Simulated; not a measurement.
All numbers below come from DFT PBE, scalar-relativistic, plane waves, PAW. Cutoff 420 eV, Γ-centred meshes of about 0.25 Å⁻¹ or finer for metals and 0.3 Å⁻¹ for insulators (2π included), Gaussian smearing. No spin polarisation.

Temperature and zero-point effects are left out.

Two forms of SiGe₇ were relaxed alike.

A.

```
Si Ge
1.0
     4.04500    0.00000    0.00000
     0.00000    4.04500    0.00000
     0.00000    0.00000   11.43565
Si Ge
1 7
Direct
  0.00000 0.00000 0.00000
  0.00000 0.50000 0.87968
  0.50000 0.50000 0.75280
  0.50000 0.00000 0.62647
  0.00000 0.00000 0.50000
  0.50000 0.00000 0.12032
  0.50000 0.50000 0.24720
  0.00000 0.50000 0.37353
```

B.

```
Si Ge
1.0
     5.71845    0.00000    0.00000
     0.00000    5.71845    0.00000
     0.00000    0.00000    5.71845
Si Ge
1 7
Direct
  0.00000 0.00000 0.00000
  0.75330 0.75330 0.24670
  0.75330 0.24670 0.75330
  0.50000 0.50000 0.00000
  0.24670 0.75330 0.75330
  0.50000 0.00000 0.50000
  0.24670 0.24670 0.24670
  0.00000 0.50000 0.50000
```

**Question.** Which placement of the atoms is lower in energy, and by how much?

**Answer.** They are level within the accuracy (under 1 meV/atom apart). The two share one framework of sites and differ in which element sits where. A has Si and Ge ordered on diamond sites, space group P-4m2 (No. 115), 23.4 Å³/atom and no gap on its mesh; B has Si and Ge ordered on diamond sites, space group P-43m (No. 215), 23.4 Å³/atom and no gap. Counting Ge atoms around Si (those within 1.25 times the shortest such distance or 1.15 times the sum of covalent radii), A and B both have Si 4. In A, Si is surrounded by 4 Ge at 2.45 Å; Ge on a site of symmetry 2mm is surrounded by 2 Si at 2.45 Å and 2 Ge at 2.49 Å; around Ge on a second site of symmetry 2mm lie 4 Ge at 2.49 Å; 2 more sites not described. In B, Si is surrounded by 4 Ge at 2.44 Å; Ge on a site of symmetry 3m has 1 Si at 2.44 Å and 3 Ge at 2.49 Å; Ge on a site of symmetry -42m is surrounded by 4 Ge at 2.49 Å. Both come from trial cells of a structure search.

The zero gap of P-4m2, P-43m may come from the functional, which often closes small gaps. With atoms moved at random, A and B came back.

Wall time of the runs, where recorded: PBE cell relaxation (2 runs, 8 atoms), 73 s to 4.4 min each on one thread; PBE phonon run, 10 min on 3 threads. They ran on Intel Xeon Platinum 8259CL (Skylake/Cascade Lake). Launch command of the longest: `dft run input.yaml --threads 3 --pin off --max-ram 7680MiB --backend cpu --events-out ev --progress --plain --runs-dir out`. This isn't a like-for-like benchmark. The hosts were shared, and the program was a development build.
